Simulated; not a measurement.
TlF, NiAs type (r2SCAN geometry), in the program:

```yaml
crystal:
  lattice:
    - [3.77536, 0.00000, 0.00000]
    - [-1.88768, 3.26956, 0.00000]
    - [0.00000, 0.00000, 6.96380]
  atoms:
    - { symbol: Tl, position: [0.00000, 0.00000, 0.00000] }
    - { symbol: Tl, position: [0.00000, 0.00000, 0.50000] }
    - { symbol: F, position: [0.33333, 0.66667, 0.25000] }
    - { symbol: F, position: [0.66667, 0.33333, 0.75000] }
```

G0W0@PBE with 323 empty bands, a screening cutoff of 140 eV and a 6×6×2 mesh (PAW, contour deformation) gives 3.205 eV over the mesh points, from a PBE gap of 2.110 eV; it sums over 343 bands with 337 plane waves in the screening and a wave cutoff of 420 eV. G0W0 values are finite-basis, finite-mesh values. The calculation is spin-unpolarised, and the structure need not be a phase that has been made.

(1) Estimate the gap with empty bands 594, screening cutoff 210 eV.

(2) Another run gave a Kohn-Sham gap of 2.498 eV and a G0W0 gap of 3.447 eV, summing over 343 bands with 337 plane waves in the screening and a wave cutoff of 500 eV. What was changed?

(3) Another run gave a Kohn-Sham gap of 2.110 eV and a G0W0 gap of 3.120 eV, summing over 159 bands with 137 plane waves in the screening and a wave cutoff of 420 eV. What was changed?

(4) Another run gave a Kohn-Sham gap of 2.110 eV and a G0W0 gap of 3.157 eV, summing over 343 bands with 337 plane waves in the screening and a wave cutoff of 420 eV. What was changed?

Results:

(1) 3.312 eV (+0.107 eV), from a Kohn-Sham gap of 2.110 eV.

(2) Starting point r2SCAN, with them a wave cutoff of 500 eV. The Kohn-Sham gap has moved while bands and screening basis stay; the higher wave cutoff is that of a meta-GGA.

(3) Empty bands 139, screening cutoff 80 eV. The counts of bands and plane waves show that both rose or fell; the cutoff follows only within a few eV.

(4) Frequency model Godby-Needs pole. Only the quasiparticle gap differs.

Spin-orbit coupling is left out; in compounds of Pb, Bi, Tl or Hg it can lower a gap by up to about 1 eV, split its edges or invert the bands.

With a shallow d shell on the cation, G0W0 converges slowly in bands and cutoff, so these values are in doubt.

Timing: 5 timed runs behind this (inputs of 4 atoms) took 46 s to 20 min of wall time each (median 4.1 min), on 2 threads of Arm Neoverse V2. Launch command: `dft run input.yaml --threads 2 --pin off --max-ram 3686MiB --backend cpu --events-out ev --progress --plain --runs-dir out`. The hosts were shared, and the program was a development build.
